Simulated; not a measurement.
Be$_{4}$B, a strained cell with displaced atoms

```
CELL_PARAMETERS angstrom
3.40638 0.00174 -0.02475
0.00174 3.31261 -0.01006
-0.05179 -0.02105 7.07609
ATOMIC_POSITIONS crystal
Be 0.01534 0.99673 0.99432
Be 0.50768 0.48137 0.01814
Be 0.98500 0.50082 0.47998
Be 0.49242 0.01496 0.50930
B 0.01739 0.49483 0.16388
B 0.49391 0.98103 0.82889
Be 0.99296 0.99879 0.29534
Be 0.49270 0.48473 0.30565
Be 0.51829 0.49638 0.69593
Be 0.96795 0.01419 0.69280
```

The numbers come from plane-wave PAW DFT: PBE, no spin polarisation, 420 eV, 5×5×3 (shifted by 0, 0, 0.5 steps) k points, fermi-dirac occupations (width 0.1 eV). Nothing was relaxed.

**Question.** Which atom feels the largest force, and which way?

**Answer.** The largest is on Be2: 1.60 eV/Å, components (0.12, 0.14, -1.59). It makes 126° with the line to a nearest neighbour, B5 at 1.98 Å.

**Question.** Which element gives electrons and which takes them?

**Answer.** Bader charges in e: Be +0.08 to +1.54, B -4.44. In the mean Be gives up most and B takes most.

**Question.** Is there a gap?

**Answer.** It is a metal, with about 1 states/eV a cell as the mean within 0.25 eV of the Fermi level.

**Question.** What does the stress say?

**Answer.** The pressure is -1.5 GPa (compression positive), so with the atoms held at these fractions the cell would first shrink; the forces are large, so a full relaxation may end otherwise. The principal stresses -8.7, -0.7, 4.9 GPa differ, so its shape would change too.

Origin: a strained cell with displaced atoms, so it need not be a known compound. Caveats: the k mesh is coarse if the cell is a metal; atoms or cell far from equilibrium.

The run behind this (10 atoms in its input, 3 SCF iterations) took 2.9 min of wall time on 2 threads (processor not recorded). The program was a development build.
